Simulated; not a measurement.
SnO2 under strain — field gradients at the nuclei

The cell is a measured structure from the Crystallography Open Database (COD), relaxed with PBE at fixed cell and then changed (z stretched by 1 %, ions relaxed).

```xyz
6
Lattice="4.7380 0.0000 0.0000 0.0000 4.7380 0.0000 0.0000 0.0000 3.2184" Properties=species:S:1:pos:R:3 pbc="T T T"
Sn    0.0000    0.0000    0.0000
Sn    2.3690    2.3690    1.6092
O     1.4486    1.4486    0.0000
O     0.9204    3.8176    1.6092
O     3.2894    3.2894    0.0000
O     3.8176    0.9204    1.6092
```

Sites (sets of like atoms) are named by element and the number of their first atom in this list.

The numbers come from a DFT calculation (PBE, plane waves and PAW, scalar-relativistic, 420 eV cutoff, Γ-centred 7×7×9 k-points, Fermi–Dirac smearing 0.02 eV).

C_Q = eQV_zz/h, which is 24.18 MHz for Q = 1 b and V_zz = 10²¹ V/m²; η = (V_xx − V_yy)/V_zz. ν_Q = 3|C_Q|/[2I(2I − 1)].

17O: I = 5/2, Q = -25.58 mb. Nuclear quadrupole moments: year-2017 set (Pyykkö).

| site | atoms (order as listed) | first shell | C_Q (MHz) | η | ν_Q (MHz) |
| --- | --- | --- | --- | --- | --- |
| O | 3, 4, 5, 6 | 3 Sn at 2.05–2.07 Å | 6.62 | 0.13 | 0.993 |

At O V_zz stands upright on the plane through its three neighbours (within 1°).

Sn has no stable isotope with a ground-state quadrupole moment in the table, so these sites are left out.

Without spin–orbit coupling (the program notes it for Sn) the gradients can shift by some per cent, and by up to a factor of two, as the program warns. At this changed cell the PBE pressure is 8 GPa.

The run behind this (6 atoms in its input) needed 10 s (wall time) on one thread of Intel Xeon 6975P-C (Granite Rapids), with a peak memory of 0.46 GiB. Launch command: `dft run input.yaml --threads 1 --pin off --max-ram 3072MiB --backend cpu --events-out ev --progress --plain --runs-dir out`. The host was shared, so the time is rough. The program was a development build.
